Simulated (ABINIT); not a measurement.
The system is EuS.

```
Eu S
1.0
     3.61911    0.00000    0.00000
     0.00000    3.61911    0.00000
     0.00000    0.00000    3.61911
Eu S
1 1
Direct
  0.00000 0.00000 0.00000
  0.50000 0.50000 0.50000
```

Measurements of this composition are mostly on another form, of space group No. 225.

Alike in all runs: program ABINIT 10.8.3 (patched build); functional PBEsol; potentials or basis JTH PAW PBE v2.0; cutoff 544 eV; k mesh 5 × 5 × 5; occupations gaussian, width 0.05 eV; hubbard terms Eu f U = 4 eV.

The same cell was started in several ways:

```csv
start,free energy over the lowest (meV/atom),net moment (μB),site or absolute moments (μB),gap
no spin polarisation,4682.8,-,-,none (metal or under the smearing width)
"collinear spin, ferromagnetic start of up to 7 μB; fixed moment 0",2517.2,0.00,Eu +0.32; S -0.01,-
collinear spin of up to 7 μB; fixed moment 9,0.0,9.00,Eu +7.18; S +0.53,-
```

All polarised runs hold their moment fixed, so the table maps the energy against it. A still lower state may exist.

Caveats: the moment is held away from its start (some runs); spin-orbit coupling is left out, which moves the levels of the heavy elements (some runs); the total moment is fixed, so each spin has its own Fermi level (some runs); a cell with one magnetic atom can't hold antiferromagnetic order, which such compounds often take (some runs); U without spin polarisation on a metal has little footing (some runs).

Cost: 3 timed runs behind this (PBEsol+U single point; inputs of 2 atoms) took 38 to 79 s of wall time each, on one thread of Arm Neoverse V2. Launch command: `abinit run.abi > log 2>&1`. The hosts were shared with other jobs.
